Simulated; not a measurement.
Start of a relaxation of Ca3SiN2:

```
Ca Si N
1.0
    -2.76971    2.76971    4.23118
     2.76971   -2.76971    4.23118
     2.76971    2.76971   -4.23118
Ca Si N
3 1 2
Direct
  0.26173 0.26173 0.00000
  0.73827 0.73827 0.00000
  0.00000 0.00000 0.00000
  0.50000 0.50000 0.00000
  0.25000 0.75000 0.50000
  0.75000 0.25000 0.50000
```

These are results of DFT PBE, scalar-relativistic, plane waves, PAW, not measurements. Cutoff 420 eV, Gaussian smearing, Γ-centred meshes. Cell and atoms relax first on a coarse mesh and then on a finer one. In between, the cell is made exact in the group found at 0.06 Å. In metals the finer mesh still leaves noise of several meV/atom or more. The steps can't lower the symmetry of their start. Collinear spin is switched on along the way, since trial moments persisted in a coarse test.

A guess keeps its type if space group and coordination stay and the shape of the cell changes little (axis ratios within about 15 %, angles within 6°); the volume may change.

**Question.** Will the relaxed cell still be of the starting type?

**Answer.** It doesn't keep its type. The symmetry stays I4/mmm (No. 139). The volume per atom grows by 13.1 %, from 21.6 to 24.5 Å³. The shortest distance goes from 2.02 Å (Ca–Si) to 2.33 Å (Ca–N). The ratio c/a of the conventional cell changes by a factor of 2.71. Counting neighbours within 15 % of an atom's shortest distance, the start has Ca 2, N 4, Si 2 and the end Ca 4, N 4, Si 6. In detail, at the end around Ca on a site of symmetry 4mm lie 4 N at 2.33 Å and 1 Si at 3.21 Å; around Si lie 4 Ca at 2.93 Å and 2 Ca at 3.21 Å; N has 4 Ca at 2.33 Å and 4 N at 2.93 Å; 1 more site not described.

```
CELL_PARAMETERS angstrom
-2.07026 2.07026 8.56549
2.07026 -2.07026 8.56549
2.07026 2.07026 -8.56549
ATOMIC_POSITIONS crystal
Ca 0.31285 0.31285 0.00000
Ca 0.68715 0.68715 0.00000
Ca 0.00000 0.00000 0.00000
Si 0.50000 0.50000 0.00000
N 0.25000 0.75000 0.50000
N 0.75000 0.25000 0.50000
```

Energies over the elements count from the elements' standard structures at the same level (N₂ as a molecule), with no fitted energy shifts.

**Question.** At what energy does it end?

**Answer.** +0.18 eV/atom. The separate elements lie lower, so it is unstable against them.

The last run used collinear spin, a 12×12×12 mesh for its 6-atom cell and Gaussian smearing of 0.10 eV. Symmetry constrained the relaxation, so the result can be a saddle point. Another cell of Ca3SiN2 relaxed alike but without spin, in P6/mmm, lies 0.48 eV/atom lower, so this cell isn't the stable form at this level.

Wall times with 6 atoms in the input, where recorded: PBE single point (3 runs), 5.8 s to 1.7 min each; PBE cell relaxation (4 runs), 37 s to 14 min each. They ran on one thread of AMD EPYC (Zen 3). Launch command: `dft run input.yaml --threads 1 --pin off --max-ram 2560MiB --backend cpu --events-out ev --progress --plain --runs-dir out`. The times give a sense of scale, and aren't a controlled comparison. The hosts were shared with other jobs. The program was a development build.
